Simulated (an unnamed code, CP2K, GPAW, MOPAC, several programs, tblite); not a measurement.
**What each method gives for ZnSiP2 (ordering on zincblende)**

ZnSiP2, ordered on the zincblende lattice (I-42d) with 8 atoms a cell, relaxed with r2SCAN in the unnamed code, was computed with several methods. It is tetragonal, I-42d (No. 122); a = 5.377 Å, c = 10.468 Å in the conventional setting, 18.92 Å³ an atom. Around Zn lie 4 P at 2.36 Å; around P lie 2 Si at 2.26 Å and 2 Zn at 2.36 Å; around Si lie 4 P at 2.26 Å. The calculation is spin-unpolarised, and the structure need not be a phase that has been made.

Space group I-42d (No. 122). a = 5.377 Å, b = 5.377 Å, c = 10.468 Å, α = 90.00°, β = 90.00°, γ = 90.00°

| atom | site | symmetry | x | y | z |
| --- | --- | --- | --- | --- | --- |
| Zn | 4a | -4.. | 0.0000 | 0.0000 | 0.0000 |
| P | 8d | .2. | 0.2668 | 0.2500 | 0.1250 |
| Si | 4b | -4.. | 0.5000 | 0.5000 | 0.0000 |

Gaps and times are for a single point on this cell; volume and bulk modulus come from each method's own relaxation or energy curve at fixed shape, which is too stiff where a cell has free coordinates or axes. Times are rough, from shared hosts (Arm Neoverse V2), and each method has its own mesh and cell size. A double dagger marks a value from a curve with shape and coordinates held. PM7 (MOPAC) and PM6 (MOPAC): levels, charges or heat of formation failed a check of plausibility, so no values are given. PM6 (MOPAC), PM7 (MOPAC), GFN1-xTB (tblite), GFN2-xTB (tblite) treat a cluster of cells at its zone centre, which samples few k points: where these miss a band edge, the gap comes out too large for that reason alone. Gaps from k meshes are read at a limited set of points (mesh, symmetry points, PBE's band edges), so each method's own least gap may be somewhat smaller. xTB and the PM methods were fitted mostly to molecules, and can miss a solid's gap by electronvolts. Minimal bases can be far off for gaps. GLLB-SC's gap includes the derivative discontinuity. d marks a direct gap, i an indirect one (no mark: not told apart), a dash a value that wasn't computed or didn't pass its checks.

| method | kind | gap (eV) | own volume (Å³/atom) | bulk modulus (GPa) | atoms computed | processor time |
| --- | --- | --- | --- | --- | --- | --- |
| GFN1-xTB (tblite) | tight binding | 2.45 | 20.34‡ | 82‡ | 64 | – |
| GFN2-xTB (tblite) | tight binding | 2.41 | 20.07‡ | 64‡ | 64 | – |
| light PBE (260 eV and a coarse mesh) | light plane-wave | 1.34 d | – | – | 8 | 5.2 s |
| PM7 (MOPAC) | semi-empirical | – | – | – | 64 | – |
| PM6 (MOPAC) | semi-empirical | – | – | – | 64 | – |
| PBE | semilocal | 1.31 d | 19.34 | 86‡ | 8 | 16 s |
| PBE/SZV (CP2K) | small basis | 2.67 d | – | – | 8 | – |
| r2SCAN | semilocal | 1.56 d | 18.92 | 95‡ | 8 | 34 s |
| PBE/DZVP (CP2K) | small basis | 1.34 d | 19.40‡ | 86‡ | 8 | – |
| GLLB-SC (GPAW) | model potential | 2.25 | – | – | 8 | – |

Against r2SCAN (1.56 eV) and with closed or daggered gaps left aside, the nearest gap at the points sampled is that of PBE/DZVP (CP2K) (-0.22 eV) and the farthest that of PBE/SZV (CP2K) (+1.11 eV). r2SCAN is only a yardstick of convenience: semilocal gaps usually lie below measured ones, which GLLB-SC and hybrids aim to mend.

Volumes against r2SCAN's: PBE +2.2 %.
